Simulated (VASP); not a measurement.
# KI: refit of a machine-learned force field

KI, Cmcm (no. 63), 16 atoms in the cell. PBEsol, machine-learned force field (refit); PAW potentials I, K_pv (PBE set).

Atoms in the training cell: 16; Temperature the field is meant for (K): 300.

## Input

INCAR.step1:
```
SYSTEM = KI
LCHARG = .False.
LWAVE = .False.
ML_LMLFF = .True.
ML_MODE = refit
ML_MRB1 = 16
ML_MRB2 = 12
ML_NHYP = 2
ML_SION1 = 0.7
ML_W1 = 0.1
ML_WTIFOR = 10.0
```

INCAR.step2:
```
SYSTEM = KI
IBRION = 11
ISIF = 2
ISYM = 0
LCHARG = .False.
LWAVE = .False.
ML_IERR = 1
ML_LMLFF = .True.
ML_MODE = run
ML_OUTPUT_MODE = 1
NSW = 14
```

INCAR.step3:
```
SYSTEM = KI
IBRION = 0
ISIF = 2
ISYM = 0
LANGEVIN_GAMMA = 10 10
LCHARG = .False.
LWAVE = .False.
MDALGO = 3
ML_IERR = 50
ML_LMLFF = .True.
ML_MODE = run
ML_OUTBLOCK = 10
NBLOCK = 300
NSW = 300
POTIM = 2
RANDOM_SEED = 317038 0 0
TEBEG = 300
TEEND = 300
```

KPOINTS:
```
k-points
0
Gamma
  1 1 1
```

POSCAR.step1:
```
KI
1.0
    5.0253200000     -8.5104540000      0.0000000000
    5.0253200000      8.5104540000      0.0000000000
    0.0000000000      0.0000000000      8.6765890000
I K
8 8
Direct
    0.0798850000      0.4201150000      0.7500000000
    0.0798850000      0.9201150000      0.7500000000
    0.5798850000      0.4201150000      0.7500000000
    0.5798850000      0.9201150000      0.7500000000
    0.4201150000      0.0798850000      0.2500000000
    0.4201150000      0.5798850000      0.2500000000
    0.9201150000      0.0798850000      0.2500000000
    0.9201150000      0.5798850000      0.2500000000
    0.2500000000      0.2500000000      0.0000000000
    0.2500000000      0.7500000000      0.0000000000
    0.7500000000      0.2500000000      0.0000000000
    0.7500000000      0.7500000000      0.0000000000
    0.2500000000      0.2500000000      0.5000000000
    0.2500000000      0.7500000000      0.5000000000
    0.7500000000      0.2500000000      0.5000000000
    0.7500000000      0.7500000000      0.5000000000
```

POSCAR.step2:
```
KI
1.0
    5.003769000000     -8.473957000000      0.000000000000
    5.003769000000      8.473957000000      0.000000000000
    0.000000000000      0.000000000000      8.639380000000
I K
8 8
Direct
    0.052901420000      0.382261550000      0.768200400000
    0.031242050000      0.875253760000      0.737592830000
    0.577976980000      0.394875790000      0.709281560000
    0.579116200000      0.923803840000      0.752717410000
    0.417259600000      0.081559530000      0.245591880000
    0.409677860000      0.551368150000      0.219131920000
    0.901276640000      0.090763250000      0.242372830000
    0.929407090000      0.590761350000      0.255066410000
    0.217950050000      0.202669560000     -0.014146700000
    0.239638190000      0.731560430000     -0.019409570000
    0.728958910000      0.235340490000     -0.005988240000
    0.719957200000      0.708856840000     -0.009164780000
    0.241522710000      0.190667940000      0.505839790000
    0.253364560000      0.689334340000      0.513996110000
    0.738535310000      0.235469120000      0.452994530000
    0.730051930000      0.759756670000      0.483746520000
```

POSCAR.step3:
```
KI
1.0
   15.011307538511    -25.421872096971      0.000000000000
   15.011307538511     25.421872096971      0.000000000000
    0.000000000000      0.000000000000     17.278759808896
I K
144 144
Direct
    0.026630000000      0.140040000000      0.375000000000
    0.026630000000      0.140040000000      0.875000000000
    0.026630000000      0.473370000000      0.375000000000
    0.026630000000      0.473370000000      0.875000000000
    0.026630000000      0.806700000000      0.375000000000
    0.026630000000      0.806700000000      0.875000000000
    0.359960000000      0.140040000000      0.375000000000
    0.359960000000      0.140040000000      0.875000000000
    0.359960000000      0.473370000000      0.375000000000
    0.359960000000      0.473370000000      0.875000000000
    0.359960000000      0.806700000000      0.375000000000
    0.359960000000      0.806700000000      0.875000000000
    0.693300000000      0.140040000000      0.375000000000
    0.693300000000      0.140040000000      0.875000000000
    0.693300000000      0.473370000000      0.375000000000
    0.693300000000      0.473370000000      0.875000000000
    0.693300000000      0.806700000000      0.375000000000
    0.693300000000      0.806700000000      0.875000000000
    0.026630000000      0.306700000000      0.375000000000
    0.026630000000      0.306700000000      0.875000000000
    0.026630000000      0.640040000000      0.375000000000
    0.026630000000      0.640040000000      0.875000000000
    0.026630000000      0.973370000000      0.375000000000
    0.026630000000      0.973370000000      0.875000000000
    0.359960000000      0.306700000000      0.375000000000
    0.359960000000      0.306700000000      0.875000000000
    0.359960000000      0.640040000000      0.375000000000
    0.359960000000      0.640040000000      0.875000000000
    0.359960000000      0.973370000000      0.375000000000
    0.359960000000      0.973370000000      0.875000000000
    0.693300000000      0.306700000000      0.375000000000
    0.693300000000      0.306700000000      0.875000000000
    0.693300000000      0.640040000000      0.375000000000
    0.693300000000      0.640040000000      0.875000000000
    0.693300000000      0.973370000000      0.375000000000
    0.693300000000      0.973370000000      0.875000000000
    0.193300000000      0.140040000000      0.375000000000
    0.193300000000      0.140040000000      0.875000000000
    0.193300000000      0.473370000000      0.375000000000
    0.193300000000      0.473370000000      0.875000000000
    0.193300000000      0.806700000000      0.375000000000
    0.193300000000      0.806700000000      0.875000000000
    0.526630000000      0.140040000000      0.375000000000
    0.526630000000      0.140040000000      0.875000000000
    0.526630000000      0.473370000000      0.375000000000
    0.526630000000      0.473370000000      0.875000000000
    0.526630000000      0.806700000000      0.375000000000
    0.526630000000      0.806700000000      0.875000000000
    0.859960000000      0.140040000000      0.375000000000
    0.859960000000      0.140040000000      0.875000000000
    0.859960000000      0.473370000000      0.375000000000
    0.859960000000      0.473370000000      0.875000000000
    0.859960000000      0.806700000000      0.375000000000
    0.859960000000      0.806700000000      0.875000000000
    0.193300000000      0.306700000000      0.375000000000
    0.193300000000      0.306700000000      0.875000000000
    0.193300000000      0.640040000000      0.375000000000
    0.193300000000      0.640040000000      0.875000000000
    0.193300000000      0.973370000000      0.375000000000
    0.193300000000      0.973370000000      0.875000000000
    0.526630000000      0.306700000000      0.375000000000
[... 180 lines left out ...]
    0.416670000000      0.250000000000      0.750000000000
    0.416670000000      0.583330000000      0.250000000000
    0.416670000000      0.583330000000      0.750000000000
    0.416670000000      0.916670000000      0.250000000000
    0.416670000000      0.916670000000      0.750000000000
    0.750000000000      0.250000000000      0.250000000000
    0.750000000000      0.250000000000      0.750000000000
    0.750000000000      0.583330000000      0.250000000000
    0.750000000000      0.583330000000      0.750000000000
    0.750000000000      0.916670000000      0.250000000000
    0.750000000000      0.916670000000      0.750000000000
    0.250000000000      0.083330000000      0.250000000000
    0.250000000000      0.083330000000      0.750000000000
    0.250000000000      0.416670000000      0.250000000000
    0.250000000000      0.416670000000      0.750000000000
    0.250000000000      0.750000000000      0.250000000000
    0.250000000000      0.750000000000      0.750000000000
    0.583330000000      0.083330000000      0.250000000000
    0.583330000000      0.083330000000      0.750000000000
    0.583330000000      0.416670000000      0.250000000000
    0.583330000000      0.416670000000      0.750000000000
    0.583330000000      0.750000000000      0.250000000000
    0.583330000000      0.750000000000      0.750000000000
    0.916670000000      0.083330000000      0.250000000000
    0.916670000000      0.083330000000      0.750000000000
    0.916670000000      0.416670000000      0.250000000000
    0.916670000000      0.416670000000      0.750000000000
    0.916670000000      0.750000000000      0.250000000000
    0.916670000000      0.750000000000      0.750000000000
    0.250000000000      0.250000000000      0.250000000000
    0.250000000000      0.250000000000      0.750000000000
    0.250000000000      0.583330000000      0.250000000000
    0.250000000000      0.583330000000      0.750000000000
    0.250000000000      0.916670000000      0.250000000000
    0.250000000000      0.916670000000      0.750000000000
    0.583330000000      0.250000000000      0.250000000000
    0.583330000000      0.250000000000      0.750000000000
    0.583330000000      0.583330000000      0.250000000000
    0.583330000000      0.583330000000      0.750000000000
    0.583330000000      0.916670000000      0.250000000000
    0.583330000000      0.916670000000      0.750000000000
    0.916670000000      0.250000000000      0.250000000000
    0.916670000000      0.250000000000      0.750000000000
    0.916670000000      0.583330000000      0.250000000000
    0.916670000000      0.583330000000      0.750000000000
    0.916670000000      0.916670000000      0.250000000000
    0.916670000000      0.916670000000      0.750000000000
```

POSCAR.test.step2:
```
  0.080005660000    0.379857760000    0.745938370000
  0.089886920000    0.880858490000    0.750679650000
  0.595394280000    0.433858850000    0.737423830000
  0.578700830000    0.872699460000    0.754287230000
  0.383244740000    0.059401680000    0.294510820000
  0.439059050000    0.576270930000    0.239970850000
  0.930032500000    0.088707280000    0.189962070000
  0.900325380000    0.546947930000    0.242065320000
  0.270402710000    0.225019040000    0.005014280000
  0.244030510000    0.716732210000    0.032978210000
  0.771579290000    0.260441360000   -0.016103500000
  0.772794210000    0.740343890000   -0.015724250000
  0.267805110000    0.255242630000    0.505592620000
  0.258721850000    0.707172820000    0.536581230000
  0.767286560000    0.206818260000    0.458295760000
  0.781505510000    0.770014490000    0.469248420000

  0.087177450000    0.383014120000    0.748759850000
  0.103550240000    0.892710180000    0.725517870000
  0.575940210000    0.378204370000    0.734690490000
  0.588767710000    0.903718050000    0.737338300000
  0.438998350000    0.026160200000    0.203766920000
  0.452209670000    0.549040910000    0.221524410000
  0.944063790000    0.073555360000    0.248927630000
  0.915819980000    0.565354910000    0.224551750000
  0.251403200000    0.188119940000   -0.044115520000
  0.270591170000    0.697569520000   -0.022085710000
  0.765917840000    0.212491610000   -0.018931750000
  0.767578460000    0.758612300000   -0.008611540000
  0.283807130000    0.194609220000    0.428217240000
  0.250612550000    0.705637130000    0.482306940000
  0.761452950000    0.254636300000    0.490657510000
  0.769756010000    0.731086790000    0.484128840000

  0.116381910000    0.382221860000    0.716932660000
  0.090007990000    0.866112290000    0.740197090000
  0.594821910000    0.412693000000    0.708261440000
  0.589392010000    0.939490750000    0.712957780000
  0.443656960000    0.070409090000    0.179289120000
  0.437941670000    0.536698590000    0.232170050000
  0.965540280000    0.101564200000    0.206872150000
  0.946634480000    0.581947420000    0.210685500000
  0.287895310000    0.224610400000   -0.053761970000
  0.268214100000    0.701459400000   -0.043902650000
  0.821946810000    0.272835700000   -0.049373610000
  0.766743250000    0.762413150000    0.003037820000
  0.274582760000    0.174473900000    0.494300530000
  0.273060540000    0.729426490000    0.437955610000
  0.796366940000    0.248016740000    0.443469090000
  0.761916120000    0.750270010000    0.472635020000

  0.097576270000    0.378793100000    0.709365030000
  0.068630370000    0.867750960000    0.698641750000
  0.578765050000    0.379302850000    0.710416900000
  0.590217030000    0.919833590000    0.675164930000
  0.406866170000    0.037034150000    0.246269360000
  0.426702540000    0.538794290000    0.213366040000
  0.931022970000    0.072290540000    0.184315350000
  0.921780150000    0.581868400000    0.190688300000
  0.276567020000    0.194016310000   -0.042642060000
  0.263967580000    0.680955150000   -0.046985470000
  0.766497450000    0.234113500000   -0.069116490000
  0.758840670000    0.727049430000   -0.080026380000
  0.284429630000    0.207906950000    0.492552290000
  0.231177840000    0.682441760000    0.436478770000
  0.783611970000    0.231748930000    0.429486080000
  0.762962960000    0.780833810000    0.426391350000

  0.081657650000    0.361031960000    0.721846750000
  0.070309470000    0.877765930000    0.696267700000
  0.580872190000    0.377828670000    0.708255720000
  0.546376030000    0.893437950000    0.706004420000
  0.445907510000    0.042847590000    0.195541820000
  0.425273040000    0.555401520000    0.216154780000
  0.891761710000    0.048259680000    0.220744890000
  0.933538700000    0.586299900000    0.234209220000
  0.236375020000    0.185999360000   -0.030323690000
  0.230717740000    0.725913490000   -0.020000320000
  0.754578440000    0.233401580000   -0.031884330000
  0.752031220000    0.728327170000   -0.031793450000
  0.256311000000    0.221217290000    0.456480870000
  0.265916030000    0.723721450000    0.469667840000
  0.762691900000    0.228473330000    0.470267220000
  0.727698160000    0.724183240000    0.452957300000

  0.088531210000    0.425282950000    0.695288710000
  0.051269150000    0.888291200000    0.699390820000
  0.565461100000    0.395199490000    0.705921830000
  0.555523380000    0.890122350000    0.705002500000
  0.390899540000    0.056060960000    0.200601550000
  0.426252760000    0.563185100000    0.191838030000
  0.891528640000    0.076936420000    0.209317150000
  0.904534540000    0.560622360000    0.223770640000
  0.217283970000    0.212976150000   -0.038449950000
  0.202168680000    0.687120660000   -0.049551620000
  0.703647050000    0.214965860000   -0.030489290000
  0.743924740000    0.713792320000   -0.019099160000
  0.274125510000    0.256199990000    0.448738740000
  0.250891560000    0.720101910000    0.465419730000
  0.737209380000    0.229056230000    0.477425090000
  0.726712360000    0.739477090000    0.443854460000

  0.109112820000    0.467324390000    0.701928830000
  0.080702960000    0.907870670000    0.711164670000
  0.520167280000    0.359818310000    0.694886390000
  0.582540230000    0.883711830000    0.685687300000
  0.409920000000    0.052292810000    0.195594160000
  0.393670780000    0.568017650000    0.219121830000
  0.916741950000    0.087834640000    0.236348180000
  0.876983110000    0.536487740000    0.224257390000
  0.227131560000    0.204607380000   -0.033837260000
  0.305666260000    0.750094960000   -0.056594230000
  0.724187510000    0.215753500000   -0.042293250000
  0.750889480000    0.711294780000   -0.044290770000
  0.193870490000    0.217397060000    0.478566130000
  0.239372050000    0.757945780000    0.454420140000
  0.735157460000    0.212820770000    0.471416900000
  0.698410760000    0.685900680000    0.464345730000

  0.078340960000    0.401086900000    0.677491590000
 [... further structures ...]
```

Commands (each step's output is kept before the next begins):
```
cat potpaw_PBE.64/I/POTCAR potpaw_PBE.64/K_pv/POTCAR > POTCAR
cp ../ML_AB.train ML_AB
cp INCAR.step1 INCAR
cp POSCAR.step1 POSCAR
mpirun -np 4 vasp_gam > vasp.out
cp ML_FFN ML_FF
# POSCAR.test: 13 further structures after the one in POSCAR, taken evenly from XDATCAR of a force-field run
cp INCAR.step2 INCAR
cp POSCAR.step2 POSCAR
mpirun -np 4 vasp_gam < POSCAR.test > vasp.out
cp INCAR.step3 INCAR
cp POSCAR.step3 POSCAR
mpirun -np 4 vasp_gam > vasp.out
```

## Result

- Force error on fresh DFT frames (meV/Å): 5.1
- Energy error on fresh frames (meV/atom): 0.25
- Stress error on fresh frames (kbar): 0.11
- Force error on the frames not used to choose settings (meV/Å): 5.3
- Force error on the training data (meV/Å): 4.1
- Energy error on the training data (meV/atom): 0.273
- Training structures: 213
- Local reference configurations: 424
- Time for an MD step (ms): 8.1
- Atoms in that MD run: 288
- Largest spilling factor: 0.0000

The last step only times the field: an MD step of 288 atoms takes 8.1 ms.

No INCAR names the functional, since the energies and forces come from ML_AB, computed with PBEsol.

The forces of the test frames spread by 186 meV/Å, so the field's error is 2.8 % of them.

ML_LOGFILE:
```
ML_LOGFILE 0.2.5

* MEMORY INFORMATION ********************

Estimated memory consumption for ML force field generation (MB):

Persistent allocations for force field  :     54.2
|
|-- CMAT for basis  :      0.5
|-- SINV for basis  :      0.5
|-- FMAT for basis  :      0.0
|-- DESC for basis  :      2.5
|-- DESC product matrix  :      0.3

Persistent allocations for ab initio data     :      1.4
|
|-- Ab initio data  :      0.0
|-- Ab initio data (new)  :      1.4

Temporary allocations for sparsification  :      0.0
|
|-- SVD matrices  :      0.0

Other temporary allocations  :     13.1
|
|-- Descriptors  :      0.0
|-- Regression  :      0.0
|-- Prediction  :     13.1

Total memory consumption  :     68.8

********************

* MACHINE LEARNING SETTINGS ********************

General settings
------------------------------------------------------------
Machine learning operation mode in strings (supertag)  :           run (I) ML_MODE
Machine learning operation mode  :             2     ML_ISTART
Machine learning force field type  :        kernel     ML_TYPE
Controls the verbosity of the output at each MD step when machine learning is used  :             0     ML_OUTPUT_MODE
[... 203 lines left out ...]

Program part                                         system clock (sec)       cpu time (sec)
---------------------------------------------------|--------------------|-------------------
Setup (file I/O, parameters,...)                   |              0.165 |              0.129
Descriptor and design matrix                       |              0.000 |              0.000
Sparsification of configurations                   |              0.003 |              0.003
Regression                                         |              0.000 |              0.000
Prediction                                         |              2.442 |              1.935
---------------------------------------------------|--------------------|-------------------
TOTAL                                              |              2.610 |              2.067

********************
```

ML_LOGFILE.step1:
```
ML_LOGFILE 0.2.5

* MEMORY INFORMATION ********************

Estimated memory consumption for ML force field generation (MB):

Persistent allocations for force field  :     81.7
|
|-- CMAT for basis  :      1.7
|-- SINV for basis  :      0.6
|-- FMAT for basis  :     25.1
|-- DESC for basis  :      2.7
|-- DESC product matrix  :      0.3

Persistent allocations for ab initio data     :      0.3
|
|-- Ab initio data  :      0.3
|-- Ab initio data (new)  :      0.0

Temporary allocations for sparsification  :      6.4
|
|-- SVD matrices  :      6.4

Other temporary allocations  :      3.6
|
|-- Descriptors  :      1.0
|-- Regression  :      1.4
|-- Prediction  :      1.2

Total memory consumption  :     92.1

********************

* MACHINE LEARNING SETTINGS ********************

General settings
------------------------------------------------------------
Machine learning operation mode in strings (supertag)  :         refit (I) ML_MODE
Machine learning operation mode  :             4     ML_ISTART
Machine learning force field type  :        kernel     ML_TYPE
Controls the verbosity of the output at each MD step when machine learning is used  :             1     ML_OUTPUT_MODE
[... 186 lines left out ...]

Program part                                         system clock (sec)       cpu time (sec)
---------------------------------------------------|--------------------|-------------------
Setup (file I/O, parameters,...)                   |              0.102 |              0.086
Descriptor and design matrix                       |              0.011 |              0.011
Sparsification of configurations                   |              0.140 |              0.103
Regression                                         |              0.814 |              0.652
Prediction                                         |              1.643 |              1.320
---------------------------------------------------|--------------------|-------------------
TOTAL                                              |              2.710 |              2.173

********************
```

ML_LOGFILE.step2:
```
ML_LOGFILE 0.2.5

* MEMORY INFORMATION ********************

Estimated memory consumption for ML force field generation (MB):

Persistent allocations for force field  :     54.0
|
|-- CMAT for basis  :      0.5
|-- SINV for basis  :      0.5
|-- FMAT for basis  :      0.0
|-- DESC for basis  :      2.5
|-- DESC product matrix  :      0.3

Persistent allocations for ab initio data     :      0.1
|
|-- Ab initio data  :      0.0
|-- Ab initio data (new)  :      0.1

Temporary allocations for sparsification  :      0.0
|
|-- SVD matrices  :      0.0

Other temporary allocations  :      1.5
|
|-- Descriptors  :      0.0
|-- Regression  :      0.0
|-- Prediction  :      1.5

Total memory consumption  :     55.6

********************

* MACHINE LEARNING SETTINGS ********************

General settings
------------------------------------------------------------
Machine learning operation mode in strings (supertag)  :           run (I) ML_MODE
Machine learning operation mode  :             2     ML_ISTART
Machine learning force field type  :        kernel     ML_TYPE
Controls the verbosity of the output at each MD step when machine learning is used  :             1 (I) ML_OUTPUT_MODE
[... 203 lines left out ...]

Program part                                         system clock (sec)       cpu time (sec)
---------------------------------------------------|--------------------|-------------------
Setup (file I/O, parameters,...)                   |              0.164 |              0.128
Descriptor and design matrix                       |              0.000 |              0.000
Sparsification of configurations                   |              0.003 |              0.003
Regression                                         |              0.000 |              0.000
Prediction                                         |              0.036 |              0.014
---------------------------------------------------|--------------------|-------------------
TOTAL                                              |              0.202 |              0.145

********************
```

Limits: this is another structure than the stable one of the compound; the settings are judged on half of the 14 test frames, all at one temperature; the other half is kept to check the outcome.

VASP 6.6.1 took 8.3 s on 4 cores (Intel Xeon 6975P-C (Granite Rapids)), a shared host.
